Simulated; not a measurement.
**Relaxing copper (A15)**

All numbers below come from an electronic-structure code, DFT, PBEsol, plane waves (420 eV) with PAW, scalar-relativistic. The PAW files were generated under PBE, with cores re-solved for the functional.

k-point mesh 6×6×6, Fermi-Dirac smearing 0.1 eV, no spin polarisation. Cell and atoms relax.

Starting structure:

```xyz
8
Lattice="4.5546 0.0000 0.0000 0.0000 4.5546 0.0000 0.0000 0.0000 4.5546" Properties=species:S:1:pos:R:3 pbc="T T T"
Cu    0.0000    0.0000    0.0000
Cu    2.2773    2.2773    2.2773
Cu    1.1386    0.0000    2.2773
Cu    3.4159    0.0000    2.2773
Cu    2.2773    1.1386    0.0000
Cu    2.2773    3.4159    0.0000
Cu    0.0000    2.2773    1.1386
Cu    0.0000    2.2773    3.4159
```

Q: What cell does the relaxation end in?

A: Pm-3n with a = 4.529 Å; 11.61 Å³ per atom against 11.81 at the start (-1.7 %).

Q: How much energy does the relaxation gain?

A: 1.6 meV per atom.

Cost: the PBEsol relaxation behind this (8 atoms in its input) took 16 s on 4 threads of Arm Neoverse V2, with a peak memory of 0.56 GiB. The host was shared with other jobs. The program was a development build.
